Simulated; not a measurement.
CsCl in the rocksalt structure

The computed numbers are results of PBE, scalar-relativistic (no spin polarisation) in a plane-wave PAW code at 420 eV, Γ-centred 6×6×6 mesh, 0.05 eV Gaussian smearing. The datasets are the program's generated set soft_2.

```xyz
4
Lattice="0.0000 7.0768 7.0768 3.5384 0.0000 3.5384 3.5384 3.5384 0.0000" Properties=species:S:1:pos:R:3 pbc="T T T"
Cs    3.5384    3.5384    3.5384
Cl    0.0000    0.0000    0.0000
Cs    3.5384    7.0768    7.0768
Cl    0.0000    3.5384    3.5384
```

The compound is reported in the structure type of the start.

The cell above (space group Fm-3m at a tolerance of 0.05 Å) comes from a relaxation within its symmetry on a finer mesh. All atoms were then moved at random (spread 0.10 Å) and the cell was relaxed without symmetry.

Problem. What does it relax into?

Solution. It returns: the energy ends within 0.1 meV/atom of the undisturbed cell and space group Fm-3m is found again (tolerance 0.05 Å). The test covers only distortions that fit this cell.

 Scalar-relativistic only: spin–orbit splittings of the heavy atoms' levels are missing.

Wall time of the runs with 4 atoms in the input, where recorded: PBE single point, 3.4 s; PBE cell relaxation, 84 s. They ran on 2 threads of Arm Neoverse V1. This isn't a like-for-like benchmark. The hosts were shared, so the times are rough. The program was a development build.
